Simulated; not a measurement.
An input:

```yaml
crystal:
  lattice:
    - [4.9083807565, 0.0, 0.0]
    - [0.0, 4.9083807565, 0.0]
    - [0.0, 0.0, 4.9083807565]
  atoms:
    - { symbol: Re, position: [0.0, 1.0, 1.0] }
    - { symbol: Re, position: [0.5, 0.5, 0.5] }
    - { symbol: Re, position: [0.25, 1.0, 0.5] }
    - { symbol: Re, position: [0.75, 0.0, 0.5] }
    - { symbol: Re, position: [0.5, 0.25, 1.0] }
    - { symbol: Re, position: [0.5, 0.75, 0.0] }
    - { symbol: Re, position: [1.0, 0.5, 0.25] }
    - { symbol: Re, position: [0.0, 0.5, 0.75] }
hamiltonian:
  xc: pbesol
  pseudopotentials:
    kind: paw
    paw:
      Re: "pseudopotentials/Re.paw"
basis:
  ecutwfc: 420
  fft_grid_basis: typed
kpoints:
  mp_grid: { grid: [7, 7, 7], shift: [0, 0, 0] }
magnetization:
  spin_polarized: false
scf:
  occupations: { method: fermi_dirac, width: 0.1 }
```

Output

```
Warning: the record states the generating functional pbe (its physics header spells it `PBE`), which answers neither for hamiltonian.xc's functional nor for the pbesol family's — results may be inconsistent (PPs are generated against a specific XC)
Engine: dft, aarch64-unknown-linux-gnu
Pseudopotentials: kind: paw
Pseudopotential: Re, paw, valence charge 15, recommended cutoff 420 eV (normal) 
Functional definition: PBEsol
  exchange = pbesol_x
  correlation = pbesol_c
Crystal: 8 atoms, lattice volume = 118.254 Å³
Basis set: ecut = 420 eV, 2325 PW (Γ)
Bands: 72, of which v1, the nominal top of the filled ones, is band 60 counted from 1 (59 counted from 0)
Symmetry: 48 space group operations
Space group: Pm-3n (ITA 223), of the structure as read, at distance tolerance 4.9e-5 Å
k-points: 20 of 343
Non-local potential: Re, projectors of the file, l = 0: 3, l = 1: 2, l = 2: 2, l = 3: 1
PAW form: soft (Blöchl's): semilocal exchange-correlation on the pseudo side does not see the compensation charge
PAW frozen core: Re, regenerated for the run's functional, and the local potential with it (the file was generated under x = pbe(κ = 0.804, μ = 0.2195149727645171), c = pbe(β = 0.06672455060314922))
PAW one-centre angular grid: Re, 590 points (default); XC on 64 Gauss nodes
Initial density: superposition of atomic densities (neutral atoms: chi_scale 0, normalization atom), corrected by the library's trained network
Initial wavefunctions: pseudopotential atomic-orbital guess
Functional: x = pbesol(κ = 0.804, μ = 0.12345679012345678), c = pbesol(β = 0.046)
SCF iter   1: F=—  HF=-85896.628444 eV  |F-HF|=—  |Δ(HF+E_count)|=         —  Δρ=7.91e-3  dr2=3.73e-2  ethr=1.77e-3  ⟨swp⟩=4.8  Hψ=4628  notcnv=0
SCF iter   2: F=—  HF=-85896.622773 eV  |F-HF|=—  |Δ(HF+E_count)|=   5.67e-3  Δρ=4.22e-3  dr2=1.05e-2  ethr=3.11e-5  ⟨swp⟩=1.9  Hψ=1771  notcnv=0
SCF iter   3: F=—  HF=-85896.620772 eV  |F-HF|=—  |Δ(HF+E_count)|=   2.00e-3  Δρ=3.73e-4  dr2=7.89e-5  ethr=8.71e-6  ⟨swp⟩=2.2  Hψ=2180  notcnv=0
SCF iter   4: F=—  HF=-85896.620768 eV  |F-HF|=—  |Δ(HF+E_count)|=   4.53e-6  Δρ=7.24e-5  dr2=5.51e-6  ethr=6.57e-8  ⟨swp⟩=2.4  Hψ=2356  notcnv=0
SCF iter   5: F=—  HF=-85896.620767 eV  |F-HF|=—  |Δ(HF+E_count)|=   1.08e-6  Δρ=1.28e-5  dr2=1.47e-7  ethr=4.59e-9  ⟨swp⟩=2.1  Hψ=1884  notcnv=0
SCF iter   6: F=-85896.620767 eV  HF=-85896.620767 eV  |F-HF|=4.54e-9  |Δ(HF+E_count)|=   3.51e-8  Δρ=2.62e-6  dr2=7.73e-9  ethr=8.33e-11  ⟨swp⟩=2.0  Hψ=2712  notcnv=0
SCF 1 converged in 6 iterations: F = -85896.620767 eV  dr2 = 7.73e-9
SCF converged after 6 iterations
Free energy (F): -85896.620767 eV
Harris-Foulkes:  -85896.620767 eV  (|F-HF|=4.54e-9)
Internal energy: -85896.359249 eV  (E = F + TS)
E sigma→0 (E₀):  -85896.490008 eV
Entropy (-TS):   -0.261518 eV (-32.690 meV/atom)
Fermi energy:    24.386928 eV
--- Per-component energies (eV) ---
  E_band       = -607.802856
  E_kinetic    = 4334.807848
  E_local      = -6176.789798  (includes V_loc(G=0)·N_el)
  E_nonlocal   = 407.797154
  E_hartree    = 2212.695675
  E_xc         = -3211.344579
  E_vxc        = -2434.068155  (∫ρ·V_xc dr)
  E_paw        = -68248.050479  (= ΣΔE_a)
  E_vpaw       = -1164.941521  (= ΣTr[D̂ρ^β])
  E_aug_tail   = -0.000617  (compensation charges beyond the density's cutoff)
  E_ewald      = -15217.340546
  E_core_change = 1.866092  (= ΣΔE_core)
  E_smearing   = -0.261518  (= −TS)
  E_closure    = -0.000000  (closes the sum)
  Σ components = -85896.620767   (vs F -85896.620767, Δ=0.00e0)
```

Launched by

```sh
dft run input.yaml --threads 4 --pin off --max-ram 8192MiB --backend cpu --events-out ev --progress --plain --runs-dir out
```

On 4 threads of Arm Neoverse V1 (shared host) this took about 2.2 s of wall time and 7.8 s of CPU time, with 0.52 GiB at the peak.
